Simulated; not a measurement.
GdCl3 in the ReO3-type structure

Method: PBE+U (U_eff = 6 eV on Gd 4f), scalar-relativistic; collinear spin; PAW, 420 eV, Γ-centred 4×4×4 mesh, 0.05 eV Gaussian smearing. The datasets are the program's generated set soft_2.

```
CELL_PARAMETERS angstrom
5.36498 0.00000 0.00000
0.00000 5.36498 0.00000
0.00000 0.00000 5.36498
ATOMIC_POSITIONS crystal
Gd 0.00000 0.00000 0.00000
Cl 0.50000 0.00000 0.00000
Cl 0.00000 0.00000 0.50000
Cl 0.00000 0.50000 0.00000
```

The start was a prototype's sites filled with these elements. The Crystallography Open Database lists the compound in space group P63/m, so this is a trial structure. The ideal cubic cell shuts out tilts of the octahedra, which such structures often take.

Magnetic state: ferromagnetic, site spin moments Gd 6.96 μB.

Cell and atoms are those of this level's equilibrium.

Elastic constants come from the stress of slightly strained cells with relaxed atoms, in GPa, Voigt order xx, yy, zz, yz, xz, xy in the Cartesian frame of the vectors above.

```
92.5  5.9  5.9  0.0  0.0  0.0
 5.9 92.5  5.9  0.0  0.0  0.0
 5.9  5.9 92.5  0.0  0.0  0.0
 0.0  0.0  0.0  6.3  0.0  0.0
 0.0  0.0  0.0  0.0  6.3  0.0
 0.0  0.0  0.0  0.0  0.0  6.3
```

Problem. Work out the Voigt, Reuss and Hill moduli.

Solution. Voigt: K = (C11 + C22 + C33 + 2(C12 + C13 + C23))/9 = 35 GPa, G = (C11 + C22 + C33 − C12 − C13 − C23 + 3(C44 + C55 + C66))/15 = 21 GPa. Reuss, from the compliances S = C⁻¹: K = 35 GPa, G = 9.6 GPa. Hill means: K = 35 GPa, G = 15.3 GPa.

Problem. And Young's modulus, Poisson's ratio, Pugh's ratio and the anisotropy?

Solution. E = 9KG/(3K + G) = 40 GPa, ν = (3K − 2G)/(6K + 2G) = 0.31, K/G = 2.27 (over the 1.75 that Pugh's rule, made for metals, takes as the line between brittle and ductile), universal anisotropy index 5G_V/G_R + K_V/K_R − 6 = 6.0. The eigenvalues of C are 6.3, 6.3, 6.3, 87, 87, 104 GPa, all positive.

Voigt's and Reuss's shear moduli differ by over a factor of two, so their mean gives no reliable sound velocity or Debye temperature.

For a cubic crystal three numbers say it all: C11 = 92.5, C12 = 5.9, C44 = 6.3 GPa. K = (C11 + 2C12)/3 = 34.7 GPa. The two shear moduli are C44 and C′ = (C11 − C12)/2 = 43.3 GPa, so Zener's ratio C44/C′ is 0.15: the crystal is stiffest along ⟨100⟩ and softest along ⟨111⟩. The Cauchy pressure C12 − C44 is -0.4 GPa; pair forces would make it zero if every atom sat on a centre of inversion, as here.

The equation of state, an independent route, gives B0 = 35 GPa, against 35 GPa here.

Cost: 22 s on 2 threads of Arm Neoverse V2, with other jobs on the host, peak memory 0.57 GiB.

These numbers lack spin–orbit coupling. Site moments are of spin, integrated over atomic spheres. The moments were started parallel, and the real magnetic order may be another.
